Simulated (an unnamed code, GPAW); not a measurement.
# pentane-1,5-diamine between two Pd chains: relaxation, then transmission at several levels, part 2 of 4

Wanted: T(E) of pentane-1,5-diamine between two Pd chains at a relaxed geometry in two programs, beside the unrelaxed structure.

GPAW 26.7.0 and the unnamed code; unnamed-code plane waves; relaxation of the junction with the lead ends held; PAW set soft_1 (the session's first sound run).

So far. Step 2 (Relaxing the atoms): The relaxation lowered the energy of the cell by 1.41 eV.

**3. Plane-wave reference (PBE)**

A plane-wave run comes first: its basis does not favour the atoms, so it serves as the reference for the orbital bases.

This step: unnamed-code plane waves; Landauer transmission by layers, zero bias; PAW set soft_1 (unnamed code).

input.yaml

```yaml
crystal:
  lattice:
    - [12.1981639502, 0.0, 0.0]
    - [0.0, 10.509008425, 0.0]
    - [0.0, 0.0, 47.5440789249]
  atoms:
    - { symbol: Pd, position: [0.5, 0.5, 0.0262913917] }
    - { symbol: Pd, position: [0.5, 0.5, 0.078874175] }
    - { symbol: Pd, position: [0.5, 0.5, 0.1314569583] }
    - { symbol: Pd, position: [0.5, 0.5, 0.1840397416] }
    - { symbol: Pd, position: [0.5, 0.5, 0.2366225249] }
    - { symbol: Pd, position: [0.5, 0.5, 0.2892053082] }
    - { symbol: Pd, position: [0.5098815375, 0.3426858002, 0.3274775485] }
    - { symbol: Pd, position: [0.5088508621, 0.4257134613, 0.3768449819] }
    - { symbol: "N", position: [0.4988308839, 0.3552322094, 0.4199968763] }
    - { symbol: H, position: [0.5537729954, 0.2815870631, 0.4198396596] }
    - { symbol: H, position: [0.4227330663, 0.3141504856, 0.420456029] }
    - { symbol: H, position: [0.5973336452, 0.4746026197, 0.4447747913] }
    - { symbol: H, position: [0.4563026941, 0.5119812294, 0.4451084186] }
    - { symbol: C, position: [0.5149421987, 0.4327273924, 0.4459264096] }
    - { symbol: H, position: [0.5593161385, 0.2766287354, 0.4733416332] }
    - { symbol: C, position: [0.5008220872, 0.3566995285, 0.4733610271] }
    - { symbol: H, position: [0.4182445687, 0.3138668561, 0.4735695481] }
    - { symbol: H, position: [0.59941895, 0.4774577933, 0.500436607] }
    - { symbol: C, position: [0.5167616049, 0.4350490097, 0.5004353876] }
    - { symbol: H, position: [0.4586356301, 0.515380263, 0.5005126383] }
    - { symbol: H, position: [0.5595563133, 0.2757745891, 0.5272660486] }
    - { symbol: C, position: [0.5011142206, 0.3559061866, 0.5274086086] }
    - { symbol: H, position: [0.4185018537, 0.3131445482, 0.5272057715] }
    - { symbol: H, position: [0.5980705221, 0.4728881891, 0.5560915169] }
    - { symbol: C, position: [0.5156388424, 0.4310911189, 0.5549440414] }
    - { symbol: H, position: [0.4570459849, 0.5103668487, 0.5559304814] }
    - { symbol: "N", position: [0.4998139941, 0.3527973974, 0.5807668238] }
    - { symbol: H, position: [0.4236685885, 0.3117760728, 0.5803055942] }
    - { symbol: H, position: [0.5547158727, 0.2790740621, 0.5807637883] }
    - { symbol: Pd, position: [0.5104994283, 0.4214875489, 0.6240836963] }
    - { symbol: Pd, position: [0.5184114494, 0.3392822795, 0.673450104] }
    - { symbol: Pd, position: [0.5, 0.5, 0.7107946918] }
    - { symbol: Pd, position: [0.5, 0.5, 0.7633774751] }
    - { symbol: Pd, position: [0.5, 0.5, 0.8159602584] }
    - { symbol: Pd, position: [0.5, 0.5, 0.8685430417] }
    - { symbol: Pd, position: [0.5, 0.5, 0.921125825] }
    - { symbol: Pd, position: [0.5, 0.5, 0.9737086083] }
kpoints:
  mp_grid: { grid: [1, 1, 2] }
hamiltonian:
  xc: pbe
  pseudopotentials: { kind: paw, paw: { folder: soft_1 } }
scf:
  occupations: { method: fermi_dirac, width: 0.1 }
output:
  transmission:
    leads: [[0, 1]]
    e_range: [-2, 2]
    de: 0.025
    kmesh: [1, 1]
    reduced_basis: true
  write_potential: true
  write_density: true
  volumetric_format: npy
```

Started as:

```sh
$ dft run input.yaml --threads 4 --pin off --max-ram 8192MiB --backend cpu --events-out ev --progress --plain --runs-dir out
```

Numbers of over 12 decimals in the logs are rounded to 6 here.

What it wrote:

```text
[...]
Crystal: 37 atoms, lattice volume = 6094.704 Å³
Basis set: ecut = 420 eV, 119185 PW (Γ)
Bands: 203, of which v1, the nominal top of the filled ones, is band 166 counted from 1 (165 counted from 0)
Symmetry: 1 space group operations
[...]
k-points: 2
[...]
SCF iter   1: F=—  HF=-113802.352040 eV  |F-HF|=—  |Δ(HF+E_count)|=         —  Δρ=3.91e-2  dr2=1.20e2  ethr=3.10e-3  ⟨swp⟩=18.0  Hψ=2566  notcnv=0
[...]
SCF iter  17: F=-113776.756181 eV  HF=-113776.756181 eV  |F-HF|=2.94e-8  |Δ(HF+E_count)|=   1.82e-7  Δρ=6.03e-7  dr2=4.79e-8  ethr=3.01e-11  ⟨swp⟩=29.5  Hψ=1981  notcnv=0
SCF 1 converged in 17 iterations: F = -113776.756181 eV  dr2 = 4.79e-8
[...]
transmission: 8 of 75 steps passed
transmission: 15 of 75 steps passed
[...]
transmission: 75 of 75 steps passed
WARN: The input density's exchange-correlation potential varies sharply where the density is thin. Do not read a vacuum level from v_tot or v_xc, or from such a field of the output density. On a cell that repeats whose density bears no net charge and no dipole along the vacuum's axis use v_es (v_loc + v_h of the components); under efield.dipole_correction with no amplitude use v_es + v_field, which holds any external [...]
SCF converged after 17 iterations
Free energy (F): -113776.756181 eV
[...]
Internal energy: -113775.062429 eV  (E = F + TS)
E sigma→0 (E₀):  -113775.909305 eV
Entropy (-TS):   -1.693752 eV (-45.777 meV/atom)
Fermi energy:    -3.624744 eV
[...]
--- Band table (eV) ---
  k-point 0: bands = [... 162 lower, -3.7716, -3.7576, -3.7212, -3.6390, -3.6044, -3.5890, -3.5611, -3.5252, ... 33 higher]
  k-point 1: bands = [... 162 lower, -3.7680, -3.7582, -3.7231, -3.6390, -3.6044, -3.5867, -3.5626, -3.5252, ... 33 higher]
--- Transmission ---
  basis      : 1127 plane waves across, 75 finite elements along
  points     : 1, standing for a mesh of 1 x 1
  filling    : by the input's occupations and mesh, since the crystals that have channels conduct as metals do. If one of these is a semiconductor, that mesh has misplaced its level
  energies   : 161 from -2.000000 to 2.000000 eV about the Fermi level, 0.025000 eV apart; the leads are filled to 0.000000 eV, and channels, transmission and decay are at 0.000000 eV
  crystal 0  : Pd1, at the sites [0, 1], period 2.5000 Å, over 30.00 Å; its Hamiltonian steps by up to 9.3 meV
    offset         : up to 0.0000 Å between an atom of the period and one for which it stands
    filled         : 12.2 meV under the level at which it is neutral
    channels       : 4.000000e0 a spin
    conductance    : 2.4112e14 S/m² at 300 K; may be off by some 0.0 % by where its bands' edges are placed, 0.2 % from the distance to neutral
  junction   : crystal 0 to crystal 0, 0.70 to 45.74 Å
    transmission   : 2.130495e-3 a spin
    conductance    : 1.2988e11 S/m² at 300 K (1.2992e11 on every other energy)
    error estimate : 0.0 % from the energy spacing and 0.0 % from band edges of the leads and from resonances (wavevectors taken as independent; lower de), 6.5 % from the steps of its leads' Hamiltonians or their offsets (lay more layers), 4.1 % from the distance to neutral
    resistance     : 7.6955e0 Ω µm² beyond half of each lead's own
```

It took 2 h on 4 threads of Intel Xeon Platinum 8375C at 2.90GHz (Ice Lake), shared host; peak memory 6.7 GiB; 6 h of CPU time.

The column dr2 measures how far the density is from self-consistency, as an energy; F and HF (Harris–Foulkes) agree once it is small.

This step gave:

```
free energy                                             : -113776.7562 eV
lead level                                              : 0 eV from the Fermi level
transmission at the Fermi level (one spin)              : 0.002130
open channels of the lead at the Fermi level (one spin) : 4
step of the potential along the lead                    : 9.3 meV
offset of the lead                                      : 0 Å
filling of the lead less its bulk value, in size        : 12.2 meV
conductance                                             : 0.002149 G₀
```

One spin. Table of transmission, zone mean by energy, zero at the Fermi level:

| energy (eV) | transmission, zone mean |
| --- | --- |
| -2.000 | 2.9e-4 |
| -1.900 | 4.4e-4 |
| -1.800 | 7.2e-4 |
| -1.700 | 0.00120 |
| -1.600 | 0.00180 |
| -1.500 | 0.00205 |
| -1.400 | 0.00196 |
| -1.300 | 0.00214 |
| -1.200 | 0.0174 |
| -1.100 | 0.00592 |
| -1.000 | 0.00186 |
| -0.900 | 6.3e-4 |
| -0.800 | 0.00607 |
| -0.700 | 0.00237 |
| -0.600 | 0.00327 |
| -0.525 | 0.209 |
| -0.500 | 0.0119 |
| -0.400 | 0.00745 |
| -0.300 | 0.00816 |
| -0.200 | 0.00392 |
| -0.100 | 0.00294 |
| 0.000 | 0.00213 |
| 0.100 | 0.00146 |
| 0.200 | 0.00152 |
| 0.300 | 0.00137 |
| 0.400 | 0.00132 |
| 0.500 | 0.00132 |
| 0.600 | 0.00134 |
| 0.700 | 0.00134 |
| 0.800 | 0.00132 |
| 0.900 | 0.00126 |
| 1.000 | 0.00119 |
| 1.100 | 0.00110 |
| 1.200 | 0.00102 |
| 1.300 | 9.4e-4 |
| 1.400 | 8.8e-4 |
| 1.500 | 8.3e-4 |
| 1.600 | 8.1e-4 |
| 1.700 | 8.1e-4 |
| 1.800 | 8.5e-4 |
| 1.900 | 9.7e-4 |
| 2.000 | 0.00122 |

One spin. The open channels, zone mean by energy, zero at the Fermi level:

energy (eV), open channels, zone mean and a bar from the least value:
```
   -2.000       3.00 ###############
   -1.900       3.00 ###############
   -1.800       3.00 ###############
   -1.700       3.00 ###############
   -1.600       3.00 ###############
   -1.500       3.00 ###############
   -1.400       3.00 ###############
   -1.300       3.00 ###############
   -1.200       3.00 ###############
   -1.100       5.00 ##############################
   -1.000       5.00 ##############################
   -0.900       5.00 ##############################
   -0.800       5.00 ##############################
   -0.700       5.00 ##############################
   -0.600       5.00 ##############################
   -0.500       4.00 ######################
   -0.400       4.00 ######################
   -0.300       4.00 ######################
   -0.200       4.00 ######################
   -0.100       4.00 ######################
    0.000       4.00 ######################
    0.100       4.00 ######################
    0.200       1.00 
    0.300       1.00 
    0.400       1.00 
    0.500       1.00 
    0.600       1.00 
    0.700       1.00 
    0.800       1.00 
    0.900       1.00 
    1.000       1.00 
    1.100       1.00 
    1.200       1.00 
    1.300       1.00 
    1.400       1.00 
    1.500       1.00 
    1.600       1.00 
    1.700       1.00 
    1.800       1.00 
    1.900       1.00 
    2.000       1.00
```

Crystal 0, spin -, k parallel (0, 0); distinct values, listed up to 1.5 1/Å. Table of Im kz of the slowest decaying states by energy, zero at the Fermi level:

| energy (eV) | decay 1 (Å⁻¹) | decay 2 (Å⁻¹) | decay 3 (Å⁻¹) | decay 4 (Å⁻¹) |
| --- | --- | --- | --- | --- |
| -2.000 | 0.729 | 0.819 | 0.819 | 1.32 |
| -1.800 | 0.679 | 0.729 | 0.729 | 1.30 |
| -1.600 | 0.615 | 0.615 | 0.625 | 1.28 |
| -1.400 | 0.454 | 0.454 | 0.565 | 1.26 |
| -1.200 | 0.0839 | 0.0842 | 0.498 | 1.24 |
| -1.000 | 0.419 | 1.22 | 1.23 | 1.26 |
| -0.800 | 0.321 | 1.20 | 1.21 | 1.24 |
| -0.600 | 0.175 | 1.18 | 1.19 | 1.22 |
| -0.400 | 0.393 | 0.393 | 1.16 | 1.17 |
| -0.200 | 0.551 | 1.13 | 1.15 | 1.17 |
| 0.000 | 0.655 | 1.11 | 1.13 | 1.15 |
| 0.200 | 0.0852 | 0.0865 | 0.100 | 0.734 |
| 0.400 | 0.176 | 0.177 | 0.225 | 0.797 |
| 0.600 | 0.227 | 0.228 | 0.301 | 0.849 |
| 0.800 | 0.262 | 0.263 | 0.361 | 0.894 |
| 1.000 | 0.288 | 0.288 | 0.411 | 0.932 |
| 1.200 | 0.306 | 0.306 | 0.454 | 0.966 |
| 1.400 | 0.318 | 0.319 | 0.492 | 0.954 |
| 1.600 | 0.325 | 0.326 | 0.525 | 0.931 |
| 1.800 | 0.327 | 0.328 | 0.555 | 0.908 |
| 2.000 | 0.324 | 0.324 | 0.582 | 0.885 |

Crystal 0, spin -, k parallel (0, 0). Table of Re kz of states that move upwards by energy, zero at the Fermi level:

| energy (eV) | channel 1 (Å⁻¹) | channel 2 (Å⁻¹) | channel 3 (Å⁻¹) | channel 4 (Å⁻¹) | channel 5 (Å⁻¹) |
| --- | --- | --- | --- | --- | --- |
| -2.0000 | -0.781 | -0.781 | 0.602 | - | - |
| -1.7500 | -0.695 | -0.694 | 0.645 | - | - |
| -1.5000 | -0.616 | -0.616 | 0.689 | - | - |
| -1.2500 | -0.542 | -0.542 | 0.734 | - | - |
| -1.0000 | -0.471 | -0.470 | 0.484 | 0.484 | 0.783 |
| -0.7500 | -0.399 | -0.399 | 0.817 | 0.817 | 0.836 |
| -0.5000 | -0.325 | -0.325 | 0.0740 | 0.898 | - |
| -0.2500 | -0.244 | -0.244 | 0.307 | 0.974 | - |
| 0.0000 | -0.142 | -0.141 | 0.425 | 1.08 | - |
| 0.2500 | 0.513 | - | - | - | - |
| 0.5000 | 0.584 | - | - | - | - |
| 0.7500 | 0.644 | - | - | - | - |
| 1.0000 | 0.695 | - | - | - | - |
| 1.2500 | 0.740 | - | - | - | - |
| 1.5000 | 0.781 | - | - | - | - |
| 1.7500 | 0.818 | - | - | - | - |
| 2.0000 | 0.853 | - | - | - | - |

The electrostatic potential energy of an electron (with the applied field's), less the Fermi level, planar mean oscillates, so the rows of the table below give means over windows of 2 Å about each position, cut where the curve ends. Its first 14 maxima inside the range that stand out by 2 % of the span (Å: eV): 2.5: 5.12, 5.1: 5.10, 7.4: 5.08, 10.0: 5.01, 12.5: 4.93, 14.7: 4.40, 16.6: 4.45, 18.9: 3.80, 20.5: 2.98, 21.8: 2.95, 23.2: 2.89, 24.4: 2.87, 25.7: 2.96, 27.0: 2.98. Its first 14 minima: 1.2: 4.07, 3.7: 4.05, 6.2: 4.04, 8.8: 3.99, 11.3: 3.92, 13.8: 3.78, 15.6: 3.62, 18.0: 3.18, 20.1: 2.62, 21.2: 2.38, 22.6: 2.33, 23.8: 2.29, 25.1: 2.31, 26.4: 2.38.

Electrostatic potential energy of an electron (with the applied field's), less the Fermi level, planar mean against z; means over each step:

| z (Å) | electrostatic potential energy of an electron (with the applied field's), less the Fermi level, planar mean (eV) |
| --- | --- |
| 0 | 4.76 |
| 2 | 4.66 |
| 4 | 4.52 |
| 6 | 4.51 |
| 8 | 4.61 |
| 10 | 4.65 |
| 12 | 4.49 |
| 14 | 4.13 |
| 16 | 4.03 |
| 18 | 3.58 |
| 20 | 3.04 |
| 22 | 2.61 |
| 24 | 2.62 |
| 26 | 2.65 |
| 28 | 3.24 |
| 30 | 3.73 |
| 32 | 4.00 |
| 34 | 4.23 |
| 36 | 4.38 |
| 38 | 4.58 |
| 40 | 4.71 |
| 42 | 4.63 |
| 44 | 4.51 |
| 46 | 4.54 |

The valence density, planar mean oscillates, so the rows of the table below give means over windows of 2 Å about each position, cut where the curve ends. Its first 14 maxima inside the range that stand out by 2 % of the span (Å: e/Å³): 1.2: 0.135, 3.7: 0.136, 6.2: 0.137, 8.8: 0.137, 11.3: 0.136, 13.8: 0.136, 15.6: 0.137, 18.0: 0.136, 19.9: 0.0529, 21.1: 0.0437, 22.6: 0.0436, 23.8: 0.0444, 25.1: 0.0440, 26.4: 0.0443. Its first 14 minima: 2.5: 0.00940, 5.1: 0.00947, 7.4: 0.00961, 10.0: 0.00944, 12.5: 0.00953, 14.7: 0.0255, 16.8: 0.0113, 19.0: 0.0117, 20.7: 0.0314, 21.8: 0.0277, 23.2: 0.0291, 24.4: 0.0296, 25.7: 0.0275, 26.9: 0.0321.

Table of valence density, planar mean by z; means over each step:

| z (Å) | valence density, planar mean (e/Å³) |
| --- | --- |
| 0 | 0.0389 |
| 2 | 0.0543 |
| 4 | 0.0667 |
| 6 | 0.0668 |
| 8 | 0.0542 |
| 10 | 0.0388 |
| 12 | 0.0546 |
| 14 | 0.0726 |
| 16 | 0.0663 |
| 18 | 0.0685 |
| 20 | 0.0348 |
| 22 | 0.0366 |
| 24 | 0.0356 |
| 26 | 0.0361 |
| 28 | 0.0314 |
| 30 | 0.0672 |
| 32 | 0.0709 |
| 34 | 0.0687 |
| 36 | 0.0664 |
| 38 | 0.0522 |
| 40 | 0.0390 |
| 42 | 0.0563 |
| 44 | 0.0670 |
| 46 | 0.0663 |

The largest of the program's own error estimates on the conductance is 6.5 %. T at the Fermi level is 0.00213 of 4 open channels a spin.

[end of part 2 of 4]

[Logs are printed without paths, hosts, clocks, repeated set-up lines and the standing remarks that a program may print on its own settings, such as how far it seeks lower states.]

[Hosts, paths, dates, database ids (printed as entryN), source tags and the programs' standing remarks are cut or masked in the printed files.]
